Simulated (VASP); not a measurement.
# HCl (a cell with a defect) in VASP: notebook, part 2 of 2

VASP 6.6.1.

### 5 Single point, PBE

INCAR

```
SYSTEM = HCl
PREC = Accurate ; ENCUT = 520
EDIFF = 1E-7 ; ISMEAR = 0
SIGMA = 0.02 ; LREAL = .False.
LASPH = .True. ; NELM = 80
ALGO = Fast ; ISIF = 2
LWAVE = .False. ; LCHARG = .False.
GGA = PE ; NBANDS = 26
```

KPOINTS

```
regular mesh
0
Gamma
  3 3 5
  0 0 0
```

POSCAR

```
HCl
1.0
   -2.6918630000      2.6892000000      5.3821080000
    2.6868600000     -2.6888760000      5.3794440000
    2.6894950000      2.6891720000     -0.0011700000
H Cl
4 4
Direct
    0.9658150000      0.9977080000      0.0560410000
    0.0397540000      0.4601190000      0.4932720000
    0.4607780000      0.0144800000      0.4697820000
    0.2430670000      0.1823140000      0.9597920000
    0.4801850000      0.5283570000      0.0674910000
    0.2371990000      0.6815930000      0.3998700000
    0.7809320000      0.2580880000      0.4841180000
    0.7389600000      0.7816870000      0.8846610000
```

Potentials or basis: VASP PAW PBE potentials, release 64 (H, Cl).

Command:

```
cat potpaw_PBE.64/H/POTCAR potpaw_PBE.64/Cl/POTCAR > POTCAR
mpirun -np 1 vasp_std > vasp.out
```

OUTCAR:

```text
SYSTEM = HCl
   PREC = Accurate
   ENCUT = 520
   EDIFF = 1E-7
   ISMEAR = 0
   LREAL = .False.
   LASPH = .True.
   NELM = 80
   ISIF = 2
   GGA = PE

 ion  position               nearest neighbor table
   1  0.966  0.998  0.056-
   2  0.040  0.460  0.493-
   3  0.461  0.014  0.470-
   4  0.243  0.182  0.960-
   5  0.480  0.528  0.067-   6 2.03
   6  0.237  0.682  0.400-   5 2.03
   7  0.781  0.258  0.484-
   8  0.739  0.782  0.885-

  LATTYP: Found a triclinic cell.
 ALAT       =     6.5912828474
 B/A-ratio  =     1.1539796081
 C/A-ratio  =     0.5770184931
 COS(alpha) =     0.0001203078
 COS(beta)  =     0.0005715444
 COS(gamma) =     0.5775614747

  Lattice vectors:

 A1 = (  -2.6918630000,   2.6892000000,   5.3821080000)
 A2 = (  -5.3787230000,   5.3780760000,   0.0026640000)
 A3 = (  -2.6894950000,  -2.6891720000,   0.0011700000)

Analysis of symmetry for initial positions (statically):
=====================================================================
 Subroutine PRICEL returns:
 Original cell was already a primitive cell.

 Routine SETGRP: Setting up the symmetry group for a
 triclinic supercell.

 Subroutine GETGRP returns: Found  1 space group operations
 (whereof  1 operations were pure point group operations)
 out of a pool of  2 trial point group operations.

The static configuration has the point symmetry C_1 .

Analysis of symmetry for dynamics (positions and initial velocities):
=====================================================================
 Subroutine PRICEL returns:
 Original cell was already a primitive cell.

 Routine SETGRP: Setting up the symmetry group for a
 triclinic supercell.

 Subroutine GETGRP returns: Found  1 space group operations
 (whereof  1 operations were pure point group operations)
 out of a pool of  2 trial point group operations.

The dynamic configuration has the point symmetry C_1 .

 Subroutine INISYM returns: Found  1 space group operations
 (whereof  1 operations are pure point group operations),
 and found     1 'primitive' translations

----------------------------------------------------------------------------------------

                                     Primitive cell

  volume of cell :     155.6584

  direct lattice vectors                    reciprocal lattice vectors
    -2.691863000  2.689200000  5.382108000    -0.092915674  0.092967243  0.092877405
     2.686860000 -2.688876000  5.379444000     0.093002122 -0.092972844  0.092969435
     2.689495000  2.689172000 -0.001170000     0.185908527  0.185930852  0.000080830

  length of vectors
     6.591282847  6.586933167  3.803292096     0.160942360  0.161048627  0.262930159

  position of ions in fractional coordinates (direct lattice)
     0.965815000  0.997708000  0.056041000
     0.039754000  0.460119000  0.493272000
     0.460778000  0.014480000  0.469782000
     0.243067000  0.182314000  0.959792000
     0.480185000  0.528357000  0.067491000
     0.237199000  0.681593000  0.399870000
     0.780932000  0.258088000  0.484118000
[... 40 lines left out ...]
            Coordinates               Weight
  0.000000  0.000000  0.000000      1.000000
  0.333333  0.000000  0.000000      2.000000
  0.000000  0.333333 -0.000000      2.000000
  0.333333  0.333333  0.000000      2.000000
 -0.333333  0.333333 -0.000000      2.000000
  0.000000 -0.000000  0.200000      2.000000
[... 15 lines left out ...]
  0.333333 -0.333333  0.400000      2.000000
 -0.333333 -0.333333  0.400000      2.000000
   k-points           NKPTS =     23   k-points in BZ     NKDIM =     23   number of bands    NBANDS=     26
   number of dos      NEDOS =    301   number of ions     NIONS =      8
   total plane-waves  NPLWV =  70000
   dimension x,y,z NGX =    50 NGY =   50 NGZ =   28
   dimension x,y,z NGXF=   100 NGYF=  100 NGZF=   56
   ions per type =               4   4
   NGX,Y,Z   is equivalent  to a cutoff of  12.61, 12.62, 12.24 a.u.
   NGXF,Y,Z  is equivalent  to a cutoff of  25.22, 25.24, 24.48 a.u.
 SYSTEM =  HCl
   PREC   = accura    normal or accurate (medium, high low for compatibility)
   ISTART =      0    job   : 0-new  1-cont  2-samecut
   ICHARG =      2    charge: 1-file 2-atom 10-const
   ISPIN  =      1    spin polarized calculation?
   LNONCOLLINEAR =      F non collinear calculations
   LSORBIT =      F    spin-orbit coupling
   LASPH  =      T    aspherical Exc in radial PAW
   ENCUT  =  520.0 eV  38.22 Ry    6.18 a.u.  12.26 12.25  7.07*2*pi/ulx,y,z
   NELM   =     80;   NELMIN=  2; NELMDL= -5     # of ELM steps
   EDIFF  = 0.1E-06   stopping-criterion for ELM
   LREAL  =      F    real-space projection
   EDIFFG = 0.1E-05   stopping-criterion for IOM
   NSW    =      0    number of steps for IOM
   IBRION =     -1    ionic relax: 0-MD 1-quasi-New 2-CG
   NFREE  =      0    steps in history (QN), initial steepest desc. (CG)
   ISIF   =      2    stress and relaxation
   ISYM   =      2    0-nonsym 1-usesym 2-fastsym
   POTIM  = 0.5000    time-step for ionic-motion
   TEBEG  =    0.0;   TEEND  =   0.0 temperature during run
   PSTRESS=    0.0 pullay stress
   NELECT =      32.0000    total number of electrons
   NUPDOWN=      -1.0000    fix difference up-down
   EMIN   =  10.00;   EMAX   =-10.00  energy-range for DOS
   EFERMI =   0.00;   METHOD = LEGACY
   ISMEAR =     0;   SIGMA  =   0.02  broadening in eV -4-tet -1-fermi 0-gaus
   EFERMI_NEDOS =   21; number of points for ismear=-14 and -15
   IALGO  =     68    algorithm
   IMIX   =      4    mixing-type and parameters
     AMIX     =   0.40;   BMIX     =  1.00
     AMIX_MAG =   1.60;   BMIX_MAG =  1.00
  volume/ion in A,a.u.               =      19.46       131.30
  Fermi-wavevector in a.u.,A,eV,Ry     =   0.966201  1.825854 12.701632  0.933544
  Thomas-Fermi vector in A             =   2.095982
   LORBIT       =      0    0 simple, 1 ext, 2 COOP (PROOUT), +10 PAW based schemes
   GGA     = PE    functional components
   LHFCALC =     F    Hartree Fock is set to
   AEXX    =    0.0000 exact exchange contribution
   IVDW    =     0    specifies the selected vdW correction
   LEPSILON=     F    determine dielectric tensor
   LRPA    =     F    only Hartree local field effects (RPA)
 non-spin polarized calculation
 RMM-DIIS sequential band-by-band and
 Gauss-broadening in eV      SIGMA  =   0.02
  energy-cutoff  :      520.00
  volume of cell :      155.66
 maximum number of plane-waves:      4226
 NGX is ok and might be reduce to    50
   NGX = 25   NGY = 25   NGZ = 15

 number of electron      31.9999996 magnetization

 Free energy of the ion-electron system (eV)
  ---------------------------------------------------
  ext. energy  EPLUGINS =         0.00000000
  ---------------------------------------------------
  free energy    TOTEN  =       -10.97668041 eV

  energy without entropy =      -10.97668041  energy(sigma->0) =      -10.97668041

 E-fermi :  -0.6769     XC(G=0):  -7.6500

 val. band max:       -0.7918944999   @ k =   0.0000   0.3333   0.4000
 cond. band min:      -0.4930807896   @ k =   0.3333  -0.3333   0.4000
 fundamental gap:      0.2988137104
 Fermi energy:        -0.6768910692

 k-point     1 :       0.0000    0.0000    0.0000
  band No.  band energies     occupation
      1     -18.8854      2.00000
      2     -15.0411      2.00000
      3     -14.2184      2.00000
      4     -14.1916      2.00000
      5      -7.1964      2.00000
      6      -5.8610      2.00000
[... 656 lines left out ...]
     25       8.6336      0.00000
     26       8.8141      0.00000

------------------------ aborting loop because EDIFF is reached ----------------------------------------

  FORCE on cell =-STRESS in cart. coord.  units (eV):
  Direction    XX          YY          ZZ          XY          YZ          ZX
  --------------------------------------------------------------------------------------
  -------------------------------------------------------------------------------------
  Total       -5.8210574      0.2836730     -5.4614939     -0.1130648     -0.3181046     -0.4759908
  in kB      -59.9156027      2.9198196    -56.2146494     -1.1637651     -3.2742211     -4.8993286
  external PRESSURE =     -37.7368109 kB  Pullay stress =       0.0000000 kB

 VOLUME and BASIS-vectors are now :
 -----------------------------------------------------------------------------
  energy-cutoff  :      520.00
  volume of cell :      155.66
      direct lattice vectors                 reciprocal lattice vectors
    -2.691863000  2.689200000  5.382108000    -0.092915674  0.092967243  0.092877405
     2.686860000 -2.688876000  5.379444000     0.093002122 -0.092972844  0.092969435
     2.689495000  2.689172000 -0.001170000     0.185908527  0.185930852  0.000080830

 POSITION                                       TOTAL-FORCE (eV/Angst)
 -----------------------------------------------------------------------------------
      0.23158      0.06526     10.56517         0.730189     -0.514444     -0.682534
      2.45592      0.19620      2.68857         0.188553     -0.039993     -0.345357
      0.06203      2.46351      2.55730         0.335572      0.181355      0.073287
      2.41690      2.74448      2.28784        -0.292794      0.323531      0.013516
      0.30855      0.05212      5.42660         0.699509     -0.559420     -0.587708
      2.26829     -0.11952      4.94275        -0.263560     -0.790073     -0.924300
     -0.10668      2.70799      5.59086        -1.178140      1.824568      0.962950
      2.49040      2.26436      8.18117        -0.219328     -0.425524      1.490147
 -----------------------------------------------------------------------------------
    total drift:                                0.000057      0.000138     -0.000091

  FREE ENERGIE OF THE ION-ELECTRON SYSTEM (eV)
  ---------------------------------------------------
  free  energy   TOTEN  =       -10.9766804053 eV

  energy  without entropy=      -10.9766804053  energy(sigma->0) =      -10.97668041
```

Wall time 84 s (1 thread of Intel Xeon Platinum 8375C at 2.90GHz (Ice Lake), shared host); peak memory 0.27 GiB.

Results:

| Property | Result |
| --- | --- |
| Free energy | -10.9767 eV |
| Pressure | -3.8 GPa |
| Largest force | 2.376 eV/Å |
| Band gap on the k mesh | 0.30 eV, indirect (least direct gap 0.33 eV) |

Forces in eV/Å, atoms in the order of the input:
```
H    0.730 -0.514 -0.683
H    0.189 -0.040 -0.345
H    0.336  0.181  0.073
H   -0.293  0.324  0.014
Cl   0.700 -0.559 -0.588
Cl  -0.264 -0.790 -0.924
Cl  -1.178  1.825  0.963
Cl  -0.219 -0.426  1.490
```

Stress tensor (GPa, compression positive):
```
-5.99 -0.12 -0.49
-0.12  0.29 -0.33
-0.49 -0.33 -5.62
```

Levels at points of the mesh, in eV from the valence-band top:
```tsv
k point	band 14	band 15	band 16	band 17	band 18	band 19
(0.00, 0.00, 0.00)	-0.83	-0.75	-0.49	0.71	1.15	1.31
```
